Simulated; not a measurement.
# Perovskite alloy of SrZrO3 and SrHfO3 (0 of 8 Zr sites exchanged), 40 atoms

PAW, plane waves. PBEsol relaxation of volume and atoms (shape held) at the single k point (¼, ¼, ¼) without its symmetry partners; single points on the relaxed atoms at the Γ point alone, onto which points of the small cell's zone fold. Arrangement: random. No spin–orbit coupling unless named.

Relaxed structure:

```
Sr Zr O
1.0
     8.17546    0.00000    0.00000
     0.00000    8.17546    0.00000
     0.00000    0.00000    8.17546
Sr Zr O
8 8 24
Direct
  0.98157 0.99965 0.98735
  0.98818 0.99971 0.48070
  0.01932 0.49933 0.01184
  0.01267 0.49932 0.51849
  0.48819 0.99964 0.98072
  0.48154 0.99969 0.48734
  0.51270 0.49936 0.01849
  0.51934 0.49934 0.51185
  0.25044 0.24952 0.24960
  0.25044 0.24951 0.74960
  0.25043 0.74950 0.24960
  0.25044 0.74950 0.74959
  0.75044 0.24951 0.24959
  0.75044 0.24949 0.74960
  0.75043 0.74951 0.24961
  0.75044 0.74950 0.74960
  0.28551 0.29078 0.99977
  0.21536 0.20824 0.49942
  0.28759 0.70863 0.99973
  0.21327 0.79040 0.49944
  0.71535 0.20822 0.99942
  0.78553 0.29072 0.49977
  0.71325 0.79032 0.99944
  0.78759 0.70860 0.49973
  0.00026 0.20822 0.21453
  0.00061 0.29074 0.78468
  0.00028 0.79037 0.21242
  0.00058 0.70863 0.78675
  0.50060 0.29076 0.28468
  0.50026 0.20824 0.71451
  0.50057 0.70861 0.28674
  0.50029 0.79035 0.71241
  0.29895 0.99947 0.22083
  0.22170 0.99947 0.79812
  0.20188 0.49954 0.27834
  0.27918 0.49953 0.70104
  0.72166 0.99945 0.29810
  0.79896 0.99945 0.72085
  0.77918 0.49952 0.20107
  0.70192 0.49951 0.77833
```

(1) What are the mean bond lengths by pair (pairs within 1.2 times the sum of covalent radii, less contacts 15 % beyond the pair's median; cation–cation pairs of compounds aside; long ionic contacts are cut short by that bound)?

(2) What gap lies between the top filled and the lowest empty level in the single points?

Answers

(1) O–Sr 2.691 ± 0.157 Å (standard deviation, 64 bonds); O–Zr 2.093 ± 0.002 Å (standard deviation, 48 bonds).

(2) HSE06 with spin–orbit coupling 5.21 eV (45 s on NVIDIA GB300).
